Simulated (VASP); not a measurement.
# SnO: forms and broadenings of the independent-particle spectrum

SnO, Pmn2_1 (no. 31), 4 atoms in the cell. PBE, independent-particle dielectric function; PAW potentials Sn_d, O (PBE set).

## Input

INCAR.step1:
```
  EDIFF = 1E-8
  ENCUT = 460
  ISMEAR = 0
  KPAR = 4
  LASPH = T
  LCHARG = F
  LEPSILON = T
  LWAVE = F
  PREC = Accurate
  SIGMA = 0.02
```

INCAR.step2, as INCAR.step1 but for:
```
- LEPSILON = T
- LWAVE = F
+ LWAVE = T
+ NBANDS = 68
```

INCAR.step3:
```
  ALGO = None
  CSHIFT = 0.1
  EDIFF = 1E-7
  ENCUT = 460
  ISMEAR = 0
  ISTART = 1
  KPAR = 4
  LASPH = T
  LCHARG = F
  LOPTICS = T
  LWAVE = F
  NBANDS = 68
  NEDOS = 2000
  NELM = 1
  PREC = Accurate
  SIGMA = 0.02
```

INCAR.step4, as INCAR.step3 but for:
```
+ LNABLA = T
```

INCAR.step5, as INCAR.step4 but for:
```
- LNABLA = T
+ IPEAD = 2
+ LPEAD = T
```

INCAR.step6, as INCAR.step5 but for:
```
- IPEAD = 2
+ IPEAD = 3
```

INCAR.step7 changes the same tag again: IPEAD = 4.

INCAR.step8, as INCAR.step7 but for:
```
- CSHIFT = 0.1
- IPEAD = 4
- LPEAD = T
+ CSHIFT = 0.5
```

INCAR.step9, as INCAR.step8 but for:
```
- CSHIFT = 0.5
+ CSHIFT = 0.01
```

INCAR.step10 changes the same tag again: CSHIFT = 0.3.

INCAR.step11, as INCAR.step10 but for:
```
- CSHIFT = 0.3
- ISMEAR = 0
+ CSHIFT = 0.1
+ ISMEAR = -5
```

INCAR.step12, as INCAR.step11 but for:
```
- ISMEAR = -5
- SIGMA = 0.02
+ ISMEAR = 0
+ SIGMA = 0.2
```

INCAR.step13, as INCAR.step12 but for:
```
- SIGMA = 0.2
+ OMEGAMAX = 12
+ SIGMA = 0.02
```

INCAR.step14, as INCAR.step13 but for:
```
- OMEGAMAX = 12
+ OMEGAMAX = 60
```

KPOINTS:
```
k-points
0
Gamma
  6 4 4
```

POSCAR:
```
SnO
1.0
    3.3550050000      0.0000000000      0.0000000000
    0.0000000000      5.6741040000      0.0000000000
    0.0000000000      0.0000000000      4.2219700000
Sn O
2 2
Direct
    0.5000000000      0.7680910000      0.0131440000
    0.0000000000      0.2319090000      0.5131440000
    0.5000000000      0.1087500000      0.2368570000
    0.0000000000      0.8912500000      0.7368570000
```

Commands (each step's output is kept before the next begins):
```
cat potpaw_PBE.64/Sn_d/POTCAR potpaw_PBE.64/O/POTCAR > POTCAR
cp INCAR.step1 INCAR
mpirun -np 4 vasp_std > vasp.out
rm WAVECAR CHG
cp INCAR.step2 INCAR
mpirun -np 4 vasp_std > vasp.out
cp INCAR.step3 INCAR
mpirun -np 4 vasp_std > vasp.out
cp INCAR.step4 INCAR
mpirun -np 4 vasp_std > vasp.out
cp INCAR.step5 INCAR
mpirun -np 4 vasp_std > vasp.out
cp INCAR.step6 INCAR
mpirun -np 4 vasp_std > vasp.out
cp INCAR.step7 INCAR
mpirun -np 4 vasp_std > vasp.out
cp INCAR.step8 INCAR
mpirun -np 4 vasp_std > vasp.out
cp INCAR.step9 INCAR
mpirun -np 4 vasp_std > vasp.out
cp INCAR.step10 INCAR
mpirun -np 4 vasp_std > vasp.out
cp INCAR.step11 INCAR
mpirun -np 4 vasp_std > vasp.out
cp INCAR.step12 INCAR
mpirun -np 4 vasp_std > vasp.out
cp INCAR.step13 INCAR
mpirun -np 4 vasp_std > vasp.out
cp INCAR.step14 INCAR
mpirun -np 4 vasp_std > vasp.out
```

## Result

- Direct gap on the mesh (eV): 2.39
- Gap on the mesh (eV): 1.65
- Bands: 68

One ground state, settings moved in the last step alone:

| Settings | ε at zero frequency | Mean energy of the absorption, weighted by Im ε (eV) | Time (s) |
|---|---|---|---|
| longitudinal form, CSHIFT 0.1 | 7.13 | 6.93 | 8 |
| transversal form (LNABLA) | 7.05 | 6.87 | 7 |
| finite differences (LPEAD), order 2 | 7.06 | 6.97 | 14 |
| finite differences (LPEAD), order 3 | 7.14 | 6.93 | 15 |
| finite differences (LPEAD), order 4 | 7.17 | 6.92 | 20 |
| CSHIFT 0.5 | 7.04 | 7.10 | 8 |
| CSHIFT 0.3 | 7.10 | 7.01 | 9 |
| tetrahedron method | 6.84 | 7.06 | 8 |
| SIGMA 0.2 | 7.14 | 6.93 | 6 |
| OMEGAMAX 12, which cuts the spectrum short | 6.71 | – | 9 |
| OMEGAMAX 60 | 7.13 | 6.93 | 10 |

The mean energy covers the spectrum up to 20 eV.

On the same mesh, density-functional perturbation theory with local fields gives ε = 6.70.

Limits: The 6×4×4 mesh is coarse for a spectrum: peaks stand apart that a denser mesh merges, and ε at zero frequency comes out too high; spin-orbit coupling is left out, which can matter with atoms this heavy; ε and the spectrum are means over the tensor's diagonal, which can differ by direction here.

VASP 6.6.1 took 322 s on 4 cores (Intel Xeon Platinum 8488C (Sapphire Rapids)), a shared host.
